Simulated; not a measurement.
Computed with DFT PBE, scalar-relativistic, plane waves, PAW. All cells share a 420 eV cutoff and Γ-centred k meshes spaced about 0.3 Å⁻¹ or finer (0.25 for metals, 2π included). No spin polarisation.

These are static total energies at zero pressure.

Two forms of Te₄W were relaxed alike.

A.

```yaml
crystal:
  lattice:
    - [3.18974, -7.86058, 0.00000]
    - [3.18974, 7.86058, 0.00000]
    - [0.00000, 0.00000, 6.37933]
  atoms:
    - { symbol: Te, position: [0.23331, 0.43481, 0.83401] }
    - { symbol: Te, position: [0.76669, 0.56519, 0.83401] }
    - { symbol: Te, position: [0.43481, 0.23331, 0.16599] }
    - { symbol: Te, position: [0.56519, 0.76669, 0.16599] }
    - { symbol: Te, position: [0.73331, 0.93481, 0.66599] }
    - { symbol: Te, position: [0.93481, 0.73331, 0.33401] }
    - { symbol: Te, position: [0.26669, 0.06519, 0.66599] }
    - { symbol: Te, position: [0.06519, 0.26669, 0.33401] }
    - { symbol: W, position: [0.50000, 0.50000, 0.50000] }
    - { symbol: W, position: [0.00000, 0.00000, 0.00000] }
```

B.

```yaml
crystal:
  lattice:
    - [6.70651, 0.00000, 0.00000]
    - [0.00000, 6.70651, 0.00000]
    - [0.00000, 0.00000, 6.80731]
  atoms:
    - { symbol: Te, position: [0.86219, 0.30994, 0.50000] }
    - { symbol: Te, position: [0.13781, 0.30994, 0.00000] }
    - { symbol: Te, position: [0.30994, 0.86219, 0.00000] }
    - { symbol: Te, position: [0.13781, 0.69006, 0.50000] }
    - { symbol: Te, position: [0.30994, 0.13781, 0.50000] }
    - { symbol: Te, position: [0.69006, 0.86219, 0.50000] }
    - { symbol: Te, position: [0.69006, 0.13781, 0.00000] }
    - { symbol: Te, position: [0.86219, 0.69006, 0.00000] }
    - { symbol: W, position: [0.00000, 0.00000, 0.75000] }
    - { symbol: W, position: [0.00000, 0.00000, 0.25000] }
```

Question: Which would you expect to be lower, and how large is the difference?

Answer: B is lower, by 9 meV/atom. A has space group Ccce (No. 68), 32.0 Å³/atom and no gap on its mesh; B has space group P4/mcc (No. 124), 30.6 Å³/atom and no gap. Counting Te atoms around W (those within 1.25 times the shortest such distance or 1.15 times the sum of covalent radii), A and B both have W 8. A holds Te–Te pairs (shortest 2.99 Å); in B the shortest Te–Te distance is 3.15 Å, near bonding range too. Even the lower one lies +0.08 eV/atom against the reference forms of the elements (uncorrected), so neither is stable at this level. Both come from trial cells of a structure search, whose lowest cell (P-1, 30.8 Å³/atom) lies 62 meV/atom below the lower of the two.

The k mesh leaves some 4 meV/atom of noise in the energy of each metallic cell. Weakly bound directions are ill-defined at this level, which has no dispersion term (Ccce), and this can change margins and order among such cells. These runs have no spin–orbit coupling, which can matter for Te and W. The zero gap of Ccce may come from the functional, which often closes small gaps, or the cell may be a true semimetal. B has imaginary phonons (to 182i cm⁻¹), so it is a saddle point at this level. Other cells relaxed within their symmetry can be saddle points. Some structure types and database cells were kept out of the candidates from the start, so a known form may be missing.

Wall times, where recorded: PBE cell relaxation (3 runs, 10 atoms), 3.5 to 8.1 min each on 1 to 4 threads; PBE phonon run, 33 min on 3 threads. They ran on Intel Xeon at 2.7 GHz. Launch command of the longest: `dft run input.yaml --threads 3 --pin off --max-ram 7680MiB --backend cpu --events-out ev --progress --plain --runs-dir out`. This isn't a like-for-like benchmark. The hosts were shared with other jobs. The program was a development build.
